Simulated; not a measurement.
These are results of DFT PBE, scalar-relativistic, plane waves, PAW, not measurements. Settings: cutoff 420 eV, Γ-centred meshes spaced at most about 0.3 Å⁻¹, and about 0.25 Å⁻¹ or finer for metals (2π included), Gaussian smearing. Collinear spin in cells that started with moments and kept them past the coarse steps, no spin elsewhere.

All energies are static (0 K, no zero-point motion). All come from trial cells, and lower structures may exist.

Problem. These unrelaxed guesses for HfCrN are each relaxed within their symmetry. Order them by the energy at which they end, lowest first.
A.

```
Hf Cr N
1.0
     3.55058    0.00000    0.00000
    -1.77529    3.07489    0.00000
     0.00000    0.00000    3.46073
Hf Cr N
1 1 1
Direct
  0.00000 0.00000 0.00000
  0.66667 0.33333 0.50000
  0.33333 0.66667 0.00000
```

B.

```
Hf Cr N
1.0
     4.08132    0.00000    0.00000
    -2.04066    3.53453    0.00000
     0.00000    0.00000    3.84456
Hf Cr N
1 1 1
Direct
  0.00000 0.00000 0.50000
  0.66667 0.33333 0.00000
  0.66667 0.33333 0.50000
```

C.

```
Hf Cr N
1.0
     3.55058    0.00000    0.00000
    -1.77529    3.07489    0.00000
     0.00000    0.00000    3.46073
Hf Cr N
1 1 1
Direct
  0.66667 0.33333 0.50000
  0.33333 0.66667 0.00000
  0.00000 0.00000 0.00000
```

D.

```
Hf Cr N
1.0
     3.36443    0.00000    0.00000
     0.00000    3.36443    0.00000
     0.00000    0.00000    3.43361
Hf Cr N
1 1 1
Cartesian
  0.0000 0.0000 0.0000
  1.6822 1.6822 1.7168
  1.6822 1.6822 0.0000
```

Solution. D (ends in P4/mmm, 0 meV/atom), B (ends in P-6m2, 0.41 eV/atom), C (ends in P-6m2, 0.79 eV/atom), A (ends in P-6m2, 0.90 eV/atom).

These runs have no spin–orbit coupling, which can matter for Hf. Another magnetic order may lie lower. Trial moments died out on the coarse mesh in P-6m2; another magnetic start might hold. Cells relaxed within their symmetry can be saddle points. Some candidate types were left out of the draw beforehand, so a known form may be missing.

Wall times with 3 atoms in the input, where recorded: PBE single point, 18 s; PBE cell relaxation (4 runs), 6.1 to 15 min each. They ran on one thread of AMD EPYC (Zen 3). Launch command: `dft run input.yaml --threads 1 --pin off --max-ram 2560MiB --backend cpu --events-out ev --progress --plain --runs-dir out`. This isn't a like-for-like benchmark. The hosts were shared, and the program was a development build.
